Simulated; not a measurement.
TiP:

```
Ti P
1.0
     2.15385   -1.92905    0.00000
     2.15385    1.92905    0.00000
    -1.97811    0.00000    4.25611
Ti P
1 1
Direct
  0.00000 0.00000 0.00000
  0.00000 0.00000 0.50000
```

The cell was built by a generator and needn't be a form met in nature.

```yaml
Program: an electronic-structure code
Task: relaxation of cell and atoms
Functional: PBE0
Potentials_or_basis: built-in PAW
Cutoff: "420 eV (not typed: the program's choice for these potentials)"
k_mesh: 5 × 5 × 3
Occupations: fermi-dirac, width 0.05 eV
Spin: no spin polarisation
```

At the start: volume 17.68 Å³/atom.

Task: How do energy, volume and symmetry change on relaxing?

Result: It ends after 24 steps and the volume is 15.14 Å³/atom (-14.4 %); space group R-3m (No. 166, to 0.05 Å).

The path:
```tsv
step	energy change (eV)	largest force (eV/Å)	volume (Å³)
1	0.0000	0.0000	35.37
2	-0.4529	0.0000	33.30
3	-0.8453	0.0000	31.04
4	-1.0106	0.0000	29.81
5	-1.0602	0.0000	29.97
6	-1.1296	0.0000	30.30
7	-1.2767	0.0000	30.29
8	-1.6018	0.0000	29.66
9	-1.8248	0.0000	28.97
10	-1.8337	0.0000	29.33
11	-1.8503	0.0000	29.30
12	-1.8509	0.0000	29.35
13	-1.8509	0.0000	29.35
14	-1.9838	0.0000	29.35
15	-2.0856	0.0000	29.95
16	-2.1663	0.0000	30.19
17	-2.1724	0.0000	30.16
18	-2.1754	0.0000	30.21
19	-2.1760	0.0000	30.23
20	-2.1761	0.0000	30.26
21	-2.1762	0.0000	30.26
22	-2.1770	0.0000	30.26
23	-2.1770	0.0000	30.27
24	-2.1770	0.0000	30.27
```

Final structure:
```xyz
2
Lattice="2.9761 -1.7559 -0.4502 2.9761 1.7559 -0.4502 -3.6230 0.0000 3.4445" Properties=species:S:1:pos:R:3 pbc="T T T"
Ti    0.0000    0.0000    0.0000
P    -1.8115    0.0000    1.7222
```

Caveat: the k mesh is coarse (spacing up to 0.49 Å⁻¹), so the values aren't converged, least of all with exact exchange; the plane-wave basis is chosen anew once the cell has moved, so the energies of steps on either side of that aren't comparable; the PAW data sets come from PBE, with cores solved anew for the run's functional, which leaves a small shift of forces and pressure.

Cost: a run of the PBE0 cell relaxation behind this (2 atoms in its input) took 4.8 min (wall time) on 2 threads of Arm Neoverse V1, with a peak memory of 0.74 GiB. Command: `dft run input.yaml --threads 2 --pin off --max-ram 5632MiB --backend cpu --events-out ev --progress --plain --runs-dir out`. The host was shared, and the program was a development build.
